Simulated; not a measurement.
Level of theory: DFT PBE, scalar-relativistic, plane waves, PAW. Cutoff 420 eV, Γ-centred meshes of about 0.25 Å⁻¹ or finer for metals and 0.3 Å⁻¹ for insulators (2π included), Gaussian smearing. No spin polarisation.

These are static total energies at zero pressure.

Two relaxed structures of KH2Cl3:

1.

```yaml
crystal:
  lattice:
    - [2.93175, 1.69264, 5.17140]
    - [-2.93175, 1.69264, 5.17140]
    - [0.00000, -3.38529, 5.17140]
  atoms:
    - { symbol: K, position: [0.00000, 0.00000, 0.00000] }
    - { symbol: H, position: [0.38316, 0.38316, 0.38316] }
    - { symbol: H, position: [0.61684, 0.61684, 0.61684] }
    - { symbol: Cl, position: [0.29341, 0.29341, 0.29341] }
    - { symbol: Cl, position: [0.70659, 0.70659, 0.70659] }
    - { symbol: Cl, position: [0.50000, 0.50000, 0.50000] }
```

2.

```yaml
crystal:
  lattice:
    - [4.97771, 0.00000, 0.00000]
    - [-2.13951, 4.83924, 0.00000]
    - [-1.49221, -1.62721, 7.54828]
  atoms:
    - { symbol: K, position: [0.41610, 0.04658, 0.44368] }
    - { symbol: H, position: [0.24476, 0.32029, 0.83045] }
    - { symbol: H, position: [0.56081, 0.40561, 0.16239] }
    - { symbol: Cl, position: [0.41168, 0.15781, 0.01872] }
    - { symbol: Cl, position: [0.14413, 0.41235, 0.69021] }
    - { symbol: Cl, position: [0.72253, 0.65736, 0.35455] }
```

Problem. Which form is favoured at zero pressure, and by what margin per atom?

Solution. Cell 2 is lower, by 47 meV/atom. Cell 1 has space group R-3m (No. 166), 25.7 Å³/atom and a gap of 4.80 eV on its mesh; cell 2 has space group P1 (No. 1), 30.3 Å³/atom and a gap of 5.35 eV. The shortest distance is 1.39 Å (H–Cl) in cell 1 and 1.35 Å (H–Cl) in cell 2. In cell 1, K has 6 Cl at 3.44 Å, 6 H at 3.47 Å and 6 Cl at 4.26 Å; H is surrounded by 1 Cl at 1.39 Å, 1 Cl at 1.81 Å, 3 Cl at 3.39 Å and 3 K at 3.47 Å; Cl on a site of symmetry 3m has 1 H at 1.39 Å, 1 Cl at 3.21 Å, 3 H at 3.39 Å and 3 K at 3.44 Å; 1 more site not described. In cell 2, K is surrounded by 1 H at 3.08 Å, 3 Cl at 3.11–3.19 Å, 3 Cl at 3.38–3.46 Å and 1 H at 3.62 Å; H on its first site is surrounded by 1 Cl at 1.35 Å, 1 Cl at 2.00 Å, 1 H at 2.66 Å and 1 K at 3.62 Å; around Cl on its first site lie 1 H at 1.45 Å, 1 H at 2.00 Å, 1 Cl at 3.15 Å, 1 Cl at 3.35 Å and 1 K at 3.46 Å; 3 more sites not described. Both come from trial cells of a structure search, whose lowest cell (Imm2, 25.6 Å³/atom) lies 27 meV/atom below the lower of the two.

No dispersion correction is applied, so the spacing and binding between layers, chains or molecules are poorly described (R-3m, P1), and this can change margins and order among such cells. Kohn–Sham gaps at this level usually fall short of measured ones. With hydrogen, zero-point motion can shift such differences by 10 meV/atom or more. With atoms moved at random, cell 2 came back. Cell 1 had no clear such test and can be a saddle point. Some candidate types were left out of the draw beforehand, so a known form may be missing.

Cost: 3 of the runs behind this (PBE cell relaxation; inputs of 6 atoms) took 24 s to 3.1 min of wall time each, on one thread of Intel Xeon Platinum 8488C (Sapphire Rapids). Launch command: `dft run input.yaml --threads 1 --pin off --max-ram 2560MiB --backend cpu --events-out ev --progress --plain --runs-dir out`. The hosts were shared with other jobs. The program was a development build.
